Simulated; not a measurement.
Level of theory: DFT PBE, scalar-relativistic, plane waves, PAW. All cells share a 420 eV cutoff and Γ-centred k meshes spaced about 0.3 Å⁻¹ or finer (0.25 for metals, 2π included). No spin polarisation in the final relaxations.

Each of these unrelaxed guesses is relaxed in cell and atoms within its symmetry. A guess keeps its type if space group and coordination stay and the shape of the cell changes little (axis ratios within about 15 %, angles within 6°); the volume may change.

1. Bi2TeO4

```
Bi Te O
1.0
     2.05389    1.18581    7.60940
    -2.05389    1.18581    7.60940
     0.00000   -2.37162    7.60940
Bi Te O
2 1 4
Direct
  0.24345 0.24345 0.24345
  0.75655 0.75655 0.75655
  0.00000 0.00000 0.00000
  0.13894 0.13894 0.13894
  0.86106 0.86106 0.86106
  0.43137 0.43137 0.43137
  0.56863 0.56863 0.56863
```

2. Sn2Te

```
Sn Te
1.0
     4.45000    0.00000    0.00000
    -2.22500    3.85381    0.00000
     0.00000    0.00000   15.11000
Sn Te
6 3
Direct
  0.33333 0.66667 0.45500
  0.66667 0.33333 0.54500
  0.00000 0.00000 0.34500
  0.00000 0.00000 0.65500
  0.66667 0.33333 0.88500
  0.33333 0.66667 0.11500
  0.33333 0.66667 0.79000
  0.66667 0.33333 0.21000
  0.00000 0.00000 0.00000
```

3. Si2Sb5Se

```
Si Sb Se
1.0
     4.05000    0.00000    0.00000
    -2.02500    3.50740    0.00000
     0.00000    0.00000   15.15000
Si Sb Se
2 5 1
Direct
  0.33333 0.66667 0.07900
  0.33333 0.66667 0.23400
  0.00000 0.00000 0.00000
  0.00000 0.00000 0.73300
  0.33333 0.66667 0.83500
  0.33333 0.66667 0.47900
  0.66667 0.33333 0.58100
  0.00000 0.00000 0.29400
```

4. Hf7S

```
Hf S
1.0
     3.20000    0.00000    0.00000
    -1.60000    2.77128    0.00000
     0.00000    0.00000   17.50000
Hf S
7 1
Direct
  0.00000 0.00000 0.50000
  0.33333 0.66667 0.36400
  0.66667 0.33333 0.63600
  0.33333 0.66667 0.77200
  0.66667 0.33333 0.90800
  0.33333 0.66667 0.09200
  0.66667 0.33333 0.22800
  0.00000 0.00000 0.00000
```

5. Be5Te2

```
Be Te
1.0
     1.95000    1.12583    7.66667
    -1.95000    1.12583    7.66667
     0.00000   -2.25167    7.66667
Be Te
5 2
Direct
  0.33300 0.33300 0.33300
  0.66700 0.66700 0.66700
  0.50000 0.50000 0.50000
  0.81400 0.81400 0.81400
  0.18600 0.18600 0.18600
  0.07500 0.07500 0.07500
  0.92500 0.92500 0.92500
```

Question: Which guesses survive the relaxation?

Answer: Guesses 2, 3 and 4 keep their type.

| guess | kept | start group | end group | V start (Å³/atom) | V end | b/a and c/a, end over start | nearest neighbours start | nearest neighbours end |
| --- | --- | --- | --- | --- | --- | --- | --- | --- |
| 1 | no | R-3m | R-3m | 15.9 | 16.0 | 1.00, 1.20 | Bi 7, O 6/10, Te 14 | Bi 4, O 4/6, Te 6 |
| 2 | yes | P-3m1 | P-3m1 | 28.8 | 31.7 | 1.00, 1.05 | Sn 6, Te 6 | Sn 6, Te 6 |
| 3 | yes | P3m1 | P3m1 | 26.9 | 31.1 | 1.00, 1.07 | Sb 3, Se 3, Si 4 | Sb 3, Se 3, Si 4 |
| 4 | yes | P-3m1 | P-3m1 | 19.4 | 21.6 | 1.00, 1.05 | Hf 3/12, S 6 | Hf 3/12, S 6 |
| 5 | no | R-3m | R-3m | 14.4 | 18.0 | 1.00, 1.28 | Be 3/6/7, Te 10 | Be 3/6, Te 4 |

Neighbours count within 15 % of an atom's shortest distance; end groups are read at 0.02 Å (0.05 Å in metals).

Weakly bound directions are ill-defined at this level, which has no dispersion term (Si2Sb5Se P3m1). These runs have no spin–orbit coupling, which can matter for Bi, Hf, Sb and Te. A magnetic state wasn't ruled out in cells without spin, among them Si2Sb5Se P3m1. With atoms moved at random, Sn2Te P-3m1 (by 6 meV/atom) fell into a lower structure; Si2Sb5Se P3m1 came back. Without a clear test, and held by symmetry: Bi2TeO4 R-3m, Hf7S P-3m1 and Be5Te2 R-3m.

In counts of neighbours, a slash parts the counts of unlike sites.

Run times: 10 of the runs behind this (PBE cell relaxation; inputs of 7 to 9 atoms) took 18 s to 5 min of wall time each (median 78 s), on one thread of Intel Xeon 6975P-C (Granite Rapids) or Intel Xeon Platinum 8488C (Sapphire Rapids). Launch command: `dft run input.yaml --threads 1 --pin off --max-ram 2560MiB --backend cpu --events-out ev --progress --plain --runs-dir out`. The hosts were shared, so the times are rough. The program was a development build.
